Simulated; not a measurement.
An input:

```yaml
crystal:
  lattice:
    - [3.2407541261, 0.0, 0.0]
    - [-1.6203770631, 2.8065754006, 0.0]
    - [0.0, 0.0, 3.1856589049]
  atoms:
    - { symbol: P, position: [0.3333333333, 0.6666666667, 0.25] }
    - { symbol: P, position: [0.6666666667, 0.3333333333, 0.75] }
hamiltonian:
  xc: pbe
  pseudopotentials:
    kind: paw
    paw:
      P: "pseudopotentials/P.paw"
basis:
  ecutwfc: 420
  fft_grid_basis: typed
kpoints:
  mp_grid: { grid: [18, 18, 16], shift: [0, 0, 0] }
magnetization:
  spin_polarized: false
scf:
  occupations: { method: fermi_dirac, width: 0.1 }
output:
  stress: true
```

Output

```
Engine: dft, x86_64-unknown-linux-gnu
Pseudopotentials: kind: paw
Pseudopotential: P, paw, valence charge 5, recommended cutoff 420 eV (normal) 
Functional definition: PBE
  parameter kappa = 0.804
  parameter beta = 0.06672455060314922
  exchange = pbe_x(kappa = kappa, mu = beta*pi^2/3)
  correlation = pbe_c(beta = beta)
Crystal: 2 atoms, lattice volume = 28.975 Å³
Basis set: ecut = 420 eV, 575 PW (Γ)
Bands: 9, of which v1, the nominal top of the filled ones, is band 5 counted from 1 (4 counted from 0)
Symmetry: 24 space group operations
Space group: P63/mmc (ITA 194), of the structure as read, at distance tolerance 3.1e-5 Å
k-points: 333 of 5184
Non-local potential: P, projectors of the file, l = 0: 2, l = 1: 2, l = 2: 2
PAW form: soft (Blöchl's): semilocal exchange-correlation on the pseudo side does not see the compensation charge
PAW one-centre angular grid: P, 110 points (default); XC on 64 Gauss nodes
Initial density: superposition of atomic densities (neutral atoms: chi_scale 0, normalization atom), corrected by the library's trained network
Initial wavefunctions: pseudopotential atomic-orbital guess
Functional: x = pbe(κ = 0.804, μ = 0.2195149727645171), c = pbe(β = 0.06672455060314922)
SCF iter   1: F=—  HF=-1510.566194 eV  |F-HF|=—  |Δ(HF+E_count)|=         —  Δρ=3.84e-3  dr2=1.29e-3  ethr=1.77e-3  ⟨swp⟩=5.6  Hψ=23673  notcnv=0
SCF iter   2: F=—  HF=-1510.567322 eV  |F-HF|=—  |Δ(HF+E_count)|=   1.13e-3  Δρ=2.25e-3  dr2=4.57e-4  ethr=1.29e-5  ⟨swp⟩=2.2  Hψ=6574  notcnv=0
SCF iter   3: F=—  HF=-1510.568023 eV  |F-HF|=—  |Δ(HF+E_count)|=   7.01e-4  Δρ=1.52e-4  dr2=4.63e-6  ethr=4.57e-6  ⟨swp⟩=2.7  Hψ=4688  notcnv=0
SCF iter   4: F=—  HF=-1510.568024 eV  |F-HF|=—  |Δ(HF+E_count)|=   1.89e-7  Δρ=5.68e-5  dr2=4.66e-7  ethr=4.63e-8  ⟨swp⟩=2.0  Hψ=4183  notcnv=0
iter 5 did not close the SCF: its close was put off for the readings that it lacked (scf_convergence_deferred on its scf_iter line)
SCF iter   5: F=-1510.568024 eV  HF=-1510.568024 eV  |F-HF|=1.37e-8  |Δ(HF+E_count)|=   3.72e-7  Δρ=1.08e-5  dr2=2.88e-8  ethr=4.66e-9  ⟨swp⟩=2.4  Hψ=4654  notcnv=0
SCF iter   6: F=-1510.568024 eV  HF=-1510.568024 eV  |F-HF|=4.33e-10  |Δ(HF+E_count)|=   1.02e-8  Δρ=1.89e-6  dr2=9.53e-10  ethr=2.88e-10  ⟨swp⟩=1.8  Hψ=9316  notcnv=0
SCF 1 converged in 6 iterations: F = -1510.568024 eV  dr2 = 9.53e-10
SCF converged after 6 iterations
Free energy (F): -1510.568024 eV
Harris-Foulkes:  -1510.568024 eV  (|F-HF|=4.33e-10)
Internal energy: -1510.541868 eV  (E = F + TS)
E sigma→0 (E₀):  -1510.554946 eV
Entropy (-TS):   -0.026156 eV (-13.078 meV/atom)
Fermi energy:    11.232629 eV
--- Per-component energies (eV) ---
  E_band       = 44.143189
  E_kinetic    = 142.854770
  E_local      = -51.063473  (includes V_loc(G=0)·N_el)
  E_nonlocal   = 66.924929
  E_hartree    = 11.779944
  E_xc         = -124.095340
  E_vxc        = -123.244919  (∫ρ·V_xc dr)
  E_paw        = -1138.439597  (= ΣΔE_a)
  E_vpaw       = -14.887885  (= ΣTr[D̂ρ^β])
  E_aug_tail   = 0.000007  (compensation charges beyond the density's cutoff)
  E_ewald      = -418.503109
  E_smearing   = -0.026156  (= −TS)
  E_closure    = 0.000000  (closes the sum)
  Σ components = -1510.568024   (vs F -1510.568024, Δ=0.00e0)
--- Stress (GPa, compression-positive) ---
        4.567542      -0.000000       0.000000
       -0.000000       4.567542       0.000000
        0.000000       0.000000       4.094226
  P = ⅓ Tr σ = 4.4098 GPa (44.098 kbar)
```

Time and hardware: the PBE equation of state behind this (2 atoms in its input) needed 9.1 s on one thread (processor not recorded). The program was a development build.
